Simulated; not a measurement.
**TlCl, relaxation**

The input file (plane waves):

```yaml
crystal:
  lattice:
    - [0.0, 3.855666, 3.855666]
    - [3.855666, 0.0, 3.855666]
    - [3.855666, 3.855666, 0.0]
  atoms:
    - { symbol: Cl, position: [0.125, 0.125, 0.125] }
    - { symbol: Cl, position: [0.875, 0.875, 0.875] }
    - { symbol: Tl, position: [0.375, 0.375, 0.375] }
    - { symbol: Tl, position: [0.625, 0.625, 0.625] }
  symmetry: { tolerance: 0.0003 }
kpoints:
  mp_grid: { grid: [6, 6, 6], shift: [0, 0, 0] }
magnetization:
  spin_polarized: false
scf:
  occupations: { method: fermi_dirac }
  lower_state_search: "off"
hamiltonian:
  pseudopotentials: { kind: paw }
  xc: pbesol
basis:
  ecutwfc: 420
  fft_grid_basis: typed
relax:
  max_steps: 80
  cell: { p_target: 0.0 }
output:
  forces: true
  stress: true
  eigenvalues: true
  bader: true
  populations: true
  elf: true
  write_potential: true
  volumetric_format: npy
  dos:
    e_range: [-12, 8]
    de: 0.05
    projected: { site_lists: { Cl: [Cl], Tl: [Tl] } }
checkpoint:
  read: saved_state
```

Run with:

```bash
dft run input.yaml --threads 2 --pin off --max-ram 3584MiB --backend cpu --events-out ev --progress --plain --runs-dir out
```

Origin of the cell: a known structure type with other elements, at an estimated volume, so it need not be a known compound.

The smearing width isn't typed, so it takes its default of 0.1 eV.

The saved state is a converged single point of the same cell.

Steps («new basis» is an SCF on plane waves selected anew at the same cell):

```
step  ΔF (meV/atom)  max force component (eV/Å)  P (GPa)  volume (Å³)  SCF iterations   step was
   1            0.0                       0.000    -2.49       114.64               6   accepted
   2          -20.8                       0.000    -1.08       107.46               6   accepted
   3          -24.2                       0.000     0.32       102.55               6   accepted
   4          -24.4                       0.000    -0.03       103.63               6   accepted
   5          -24.1                       0.000    -0.03       103.63               6  new basis
```

Before:

Space group Fd-3m (No. 227); the run's cell has a = 5.453 Å, b = 5.453 Å, c = 5.453 Å, α = 60.00°, β = 60.00°, γ = 60.00°. Shortest distances: Cl–Cl 3.34 Å, Cl–Tl 3.34 Å, Tl–Tl 3.34 Å.

After:

Space group Fd-3m (No. 227); the run's cell has a = 5.272 Å, b = 5.272 Å, c = 5.272 Å, α = 60.00°, β = 60.00°, γ = 60.00°. Shortest distances: Cl–Tl 3.23 Å, Cl–Cl 3.23 Å, Tl–Tl 3.23 Å.

```
CELL_PARAMETERS angstrom
0.00000 3.72806 3.72806
3.72806 0.00000 3.72806
3.72806 3.72806 0.00000
ATOMIC_POSITIONS crystal
Cl 0.12500 0.12500 0.12500
Cl 0.87500 0.87500 0.87500
Tl 0.37500 0.37500 0.37500
Tl 0.62500 0.62500 0.62500
```

```yaml
Free_energy_lowered_by: 24.1 meV/atom
Volume_change: -9.60 %
Final_pressure: -0.03 GPa
Relaxation_steps_listed: 5
Formation_energy_elements_under_the_same_functional_gases_as_molecules_uncorrected: -0.696 eV/atom
Gap_on_the_mesh: 2.17 eV
```

Caveats: no spin-orbit coupling, though heavy elements are present; the relaxation held the start's symmetry, so the end may be a saddle point.

It ran for 15 s on 2 threads of Arm Neoverse V2, on a shared host, peak memory 0.4 GiB, from a saved density.
